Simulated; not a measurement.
BiSCl as a Janus 1T monolayer, relaxed with r2SCAN. In-plane lattice: a = 4.038 Å, b = 4.038 Å, γ = 120.0°; thickness between the outer nuclei 3.17 Å. Bi has 3 S at 2.73 Å and 3 Cl at 2.92 Å; S has 3 Bi at 2.73 Å; Cl has 3 Bi at 2.92 Å.

The questions ask for values computed with an electronic-structure code on this geometry. All values are calculated for a non-magnetic cell, which may be hypothetical.

Problem. Is there a gap with LDA, and of what kind?

Solution. The LDA gap is indirect, 1.64 eV (k = (-0.109, 0.214, 0) to Γ), below the direct gap of 1.98 eV at Γ.

Problem. What does r2SCAN give for the gap (12×12×1 mesh)?

Solution. With r2SCAN the valence top lies at k = (-0.109, 0.214, 0) and the conduction bottom at Γ, 2.14 eV higher; the smallest vertical gap, at Γ, is 2.46 eV. The gap differs by +0.50 eV from LDA's.

Problem. Estimate the gap with r2SCANh on 6×6×1.

Solution. r2SCANh gives an indirect gap of 2.64 eV, from k = (-0.109, 0.214, 0) to Γ; the least direct gap is 2.97 eV at Γ. The gap differs by +1.00 eV from LDA's.

Spin-orbit coupling is left out; in compounds of Pb, Bi, Tl or Hg it can lower a gap by up to about 1 eV, split its edges or invert the bands.

Where an edge lies off the special points, it is a point of the mesh or the k point where a search put PBE's edge or least direct gap, reused for the other functionals, whose own edges may lie a little apart.

Coordinates of k points refer to the reciprocal vectors of the primitive cell of the runs.

The meshes of the hybrids are coarse, so their gaps aren't converged to the digits shown.

For some runs the program warns that the potential is rough where the density is thin, which bears on empty states near the vacuum.

Wall-clock times with 3 atoms in the input: LDA single point, 14 s; PBE band structure, 16 s; r2SCAN single point, 33 s; PBE relaxation, 59 s; r2SCAN relaxation, 65 s; r2SCANh single point, 6.5 min. They ran on 4 threads of Intel Xeon at 2.5 GHz (Skylake/Cascade Lake). Launch command: `dft run input.yaml --threads 4 --pin off --max-ram 5529MiB --backend cpu --events-out ev --progress --plain --runs-dir out`. This isn't a like-for-like benchmark. The hosts were shared with other jobs. The program was a development build.
